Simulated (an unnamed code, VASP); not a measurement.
CaF2: VASP beside the unnamed code

```xyz
3
Lattice="3.6090 0.0000 0.0000 -1.8045 3.1255 0.0000 0.0000 0.0000 5.0789" Properties=species:S:1:pos:R:3 pbc="T T T"
Ca    0.0000    0.0000    0.0000
F     0.0000    2.0836    0.9577
F     1.8045    1.0418    4.1212
```

Change from the starting cell: species swapped into the MgBr2 type (P-3m1, No. 164).

Alike in both runs: functional PBE; k mesh 9 × 9 × 6; occupations gaussian, width 0.02 eV; no spin polarisation.

The unnamed code relaxed the structure, and its values are those at the end. VASP's run is a single point on that final structure, the one shown.

|  | VASP | unnamed code |
| --- | --- | --- |
| version | VASP 6.6.1 | unnamed code |
| potentials or method | VASP PAW PBE potentials, release 64 (Ca_sv, F) | scalar-relativistic, plane waves, PAW |
| plane-wave cutoff (eV) | 520 | 420 |
| valence electrons in the cell | 24 | 24 |

The unnamed code gave:

```
gap on the k mesh at the Fermi level (eV) : 6.58
least direct gap on the mesh (eV)         : 6.61
pressure (GPa)                            : 0.0
rms of the force components (eV/Å)        : 0.000
```

Problem. Which values does VASP return?

Solution. gap on the k mesh at the Fermi level (eV): 6.56; least direct gap on the mesh (eV): 6.60; pressure (GPa): 0.3; rms of the force components (eV/Å): 0.017.

Caveats: an odd mesh through Γ misses points on the zone boundary, where band edges often lie.

Time and hardware:

- unnamed code: 39 s of wall time on 1 thread of an Arm Neoverse V2, started by `dft run input.yaml --threads 1 --pin off --max-ram 2048MiB --backend cpu --events-out ev --progress --plain --runs-dir out`.

Each time is that of a single run on a host shared with other jobs, which can slow it. The unnamed code's time covers its whole relaxation, of 13 steps. The unnamed code was a development build. These times show the scale of the cost.
